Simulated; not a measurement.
BaSr₂S₃ (P-3m1) at 4 levels of theory

One geometry, relaxed with PBE; plane waves with PAW potentials, scalar-relativistic unless the row names spin-orbit coupling. No spin polarisation but for the spin–orbit row. Gaps are the least over mesh and band path; pressure is positive in compression, and isn't given for hybrids.

```yaml
crystal:
  lattice:
    - [4.36830, 0.00000, 0.00000]
    - [-2.18415, 3.78306, 0.00000]
    - [0.00000, 0.00000, 10.72174]
  atoms:
    - { symbol: Ba, position: [0.00000, 0.00000, 0.00000] }
    - { symbol: Sr, position: [0.66667, 0.33333, 0.66062] }
    - { symbol: Sr, position: [0.33333, 0.66667, 0.33938] }
    - { symbol: S, position: [0.66667, 0.33333, 0.17881] }
    - { symbol: S, position: [0.33333, 0.66667, 0.82119] }
    - { symbol: S, position: [0.00000, 0.00000, 0.50000] }
```

```tsv
level	cutoff (eV)	k mesh	gap (eV)	pressure (GPa)
PBE	420	6×6×4	2.34	0.0
r2SCAN	500	6×6×4	2.72	-0.3
HSE06	420	6×6×2	3.27	-
PBE with spin-orbit coupling	420	6×6×4	2.31	0.0
```

Spin-orbit coupling matters for the bands of heavy elements and enters only rows that name it.

The cell was found from a structure generator's guess, not taken from experiment.

Timing: 6 of the runs behind this (inputs of 6 atoms; 1 unconverged or failed) lasted 20 s to 25 min of wall time each (median 93 s), on one thread of Arm Neoverse V1. Of these: PBE cell relaxation, 20 s; HSE06 single point, 25 min. Each time covers all that its run computed. The hosts were shared, so the times are rough. The program was a development build.
